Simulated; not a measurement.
CdI2-type PdS₂

The computed numbers are results of PBEsol, scalar-relativistic (no spin polarisation) in a plane-wave PAW code at 420 eV, Γ-centred 10×10×8 mesh, 0.05 eV Gaussian smearing. The datasets are the program's generated set soft_2.

```yaml
crystal:
  lattice:
    - [3.56801, 0.00000, 0.00000]
    - [-1.78400, 3.08999, 0.00000]
    - [0.00000, 0.00000, 4.47397]
  atoms:
    - { symbol: Pd, position: [0.00000, 0.00000, 0.00000] }
    - { symbol: S, position: [0.33333, 0.66667, 0.26961] }
    - { symbol: S, position: [0.66667, 0.33333, 0.73039] }
```

The start was a prototype's sites filled with these elements. The Crystallography Open Database lists the compound in space group Pbca, so this is a trial structure.

Which orbitals carry the states at the Fermi level, and how many states are there?

Within 0.1 eV of it: S 3p 65 %, Pd 4d 28 % (shares among the projected shells). The Fermi level sits on a steep edge: the density of states is 0.5, 0.8 and 1.2 states/eV per cell at −0.1, 0 and +0.1 eV.

Density of states (tetrahedra, averaged over 0.4 eV; states/eV per cell of 3 atoms; energy in eV from the Fermi level; projections on Löwdin-orthogonalised atomic orbitals, summed over sites):

```tsv
E	total	S 3p	Pd 4d	S 3s
-6.45	3.40	2.10	1.23	0.02
-6.05	3.68	1.70	1.93	0.02
-5.65	2.87	1.24	1.55	0.05
-5.25	2.60	1.23	1.21	0.12
-4.85	1.46	0.58	0.77	0.08
-4.45	3.35	1.18	1.95	0.16
-4.05	4.78	1.29	3.27	0.15
-3.65	1.22	0.44	0.74	0.02
-3.25	3.71	0.94	2.66	0.04
-2.85	3.52	1.50	1.87	0.06
-2.45	2.98	1.63	1.23	0.04
-2.05	2.80	1.72	0.96	0.06
-1.65	2.42	1.68	0.61	0.06
-1.25	2.00	1.52	0.37	0.05
-0.85	1.05	0.81	0.17	0.03
-0.45	0.65	0.51	0.10	0.02
-0.05	0.77	0.52	0.19	0.05
0.35	1.42	0.84	0.44	0.09
0.75	1.95	1.26	0.55	0.08
1.15	1.84	1.28	0.45	0.05
1.55	2.45	1.77	0.56	0.04
1.95	1.89	1.41	0.41	0.02
2.35	0.15	0.11	0.03	0.00
2.75	0.00	0.00	0.00	0.00
3.15	0.00	0.00	0.00	0.00
3.55	0.00	0.00	0.00	0.00
3.95	0.01	0.00	0.00	0.00
```

The PBEsol single point behind this (3 atoms in its input) took 30 s of wall time on 4 threads (processor not recorded). Launch command: `dft run input.yaml --threads 4 --pin off --max-ram 4096MiB --backend cpu --events-out ev --progress --plain --runs-dir out`. The program was a development build.
